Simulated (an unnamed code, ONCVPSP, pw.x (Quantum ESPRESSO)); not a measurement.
# radium (Ra): does the ONCV potential hold in the solid?

```json
{"Element": "Ra (Z = 88)", "Generator": "ONCVPSP 4.0.1.1 (patched build)", "Type": "optimised norm-conserving Vanderbilt (ONCV)", "Functional": "PBE", "Relativity": "scalar-relativistic", "Frozen core": "[Xe] 4f14 5d10", "Valence charge": "10", "Reference configuration": "6s2 6p6 7s2", "Partial waves": "6s+7s: rc 2.70 bohr, ncon 3, nbas 6, qcut 3.4 1/bohr, 2 projectors; 6p: rc 3.60 bohr, ncon 3, nbas 6, qcut 4 1/bohr, 2 projectors, debl 0.4 Ha; d scattering state at 0.24 Ha: rc 2.95 bohr, ncon 4, nbas 7, qcut 3 1/bohr, 2 projectors, debl 1.5 Ha", "Local potential": "polynomial inside 2.15 bohr (lpopt 5, dvloc0 6 Ha)", "Core correction": "none"}
```

In the p channel the program set the typed energies aside and used -0.609, 0.250 Ha. In the d channel the program set the typed energies aside and used 0.050, 1.550 Ha.

Atomic tests: cutoffs needed: 4.1 Ha and 6.1 Ha (the cutoffs (Ha) at which the residual kinetic energy of the hardest occupied pseudo-wave falls to 1 and 0.1 mHa per electron); ghost test: no bound ghost flagged; no localised positive-energy state flagged; largest excitation error: -210 meV (all-electron minus pseudo) for 6s1 6p6 7s2, out of 4 test configurations.

Crystal test: bcc Ra in pw.x 7.5, no spin, 9³ k-points, Fermi–Dirac smearing 0.01 Ry, cutoffs 35/140 Ry. The lattice is a test structure that the element need not adopt, and mesh and smearing are coarse.

pw.x input:

```
&control
  calculation='scf', prefix='x', pseudo_dir='./', outdir='./tmp', tstress=.true., disk_io='none'
/
&system
  ibrav=0, nat=1, ntyp=1, ecutwfc=35, ecutrho=140, nbnd=12,
  occupations='smearing', smearing='fd', degauss=0.01
/
&electrons
  conv_thr=1e-09, mixing_beta=0.4, electron_maxstep=70
/
ATOMIC_SPECIES
Ra 1.0 Ra.UPF
CELL_PARAMETERS angstrom
  -2.57420247 2.57420247 2.57420247
  2.57420247 -2.57420247 2.57420247
  2.57420247 2.57420247 -2.57420247
ATOMIC_POSITIONS crystal
Ra 0.0000 0.0000 0.0000
K_POINTS automatic
9 9 9 0 0 0
```

```bash
pw.x < Ra.scf.in > Ra.scf.out
```

Problem. How does the run end?

Solution. It converges; the pressure is 0.40 GPa against 0.34 GPa from all-electron LAPW.  The log shows:

```
     number of electrons       =        10.00
     number of Kohn-Sham states=           12
     kinetic-energy cutoff     =      35.0000  Ry
     charge density cutoff     =     140.0000  Ry
     scf convergence threshold =      1.0E-09
     Exchange-correlation= PBE
     number of k points=    35  Fermi-Dirac smearing, width (Ry)=  0.0100
     iteration #  1     ecut=    35.00 Ry     beta= 0.40
     total energy              =     -49.21788275 Ry
     estimated scf accuracy    <       0.00163741 Ry
     iteration #  2     ecut=    35.00 Ry     beta= 0.40
     total energy              =     -49.21800215 Ry
     estimated scf accuracy    <       0.00034160 Ry
     iteration #  3     ecut=    35.00 Ry     beta= 0.40
     total energy              =     -49.21806470 Ry
     estimated scf accuracy    <       0.00003196 Ry
     iteration #  4     ecut=    35.00 Ry     beta= 0.40
     total energy              =     -49.21806752 Ry
     estimated scf accuracy    <       0.00000010 Ry
     iteration #  5     ecut=    35.00 Ry     beta= 0.40
     total energy              =     -49.21806754 Ry
     estimated scf accuracy    <       0.00000002 Ry
     iteration #  6     ecut=    35.00 Ry     beta= 0.40
     total energy              =     -49.21806755 Ry
     estimated scf accuracy    <       0.00000001 Ry
     iteration #  7     ecut=    35.00 Ry     beta= 0.40
     the Fermi energy is     6.0322 ev
!    total energy              =     -49.21806755 Ry
     estimated scf accuracy    <          1.2E-10 Ry
     smearing contrib. (-TS)   =      -0.00511305 Ry
     The total energy is F=E-TS. E is the sum of the following terms:
     one-electron contribution =     -12.94949075 Ry
     hartree contribution      =       8.03674926 Ry
     xc contribution           =      -6.89446438 Ry
     ewald contribution        =     -37.40574863 Ry
     convergence has been achieved in   7 iterations
          total   stress  (Ry/bohr**3)                   (kbar)     P=        4.05
     Message from routine punch:
     Nothing written, as per user request (disk_io='none')
```

One of the runs behind this, made with ONCVPSP, took 6.9 s of wall time on one thread of Arm Neoverse N1. Command: `oncvpsp.x < Ra.dat > Ra.out`. The machine was shared, so the time is rough.
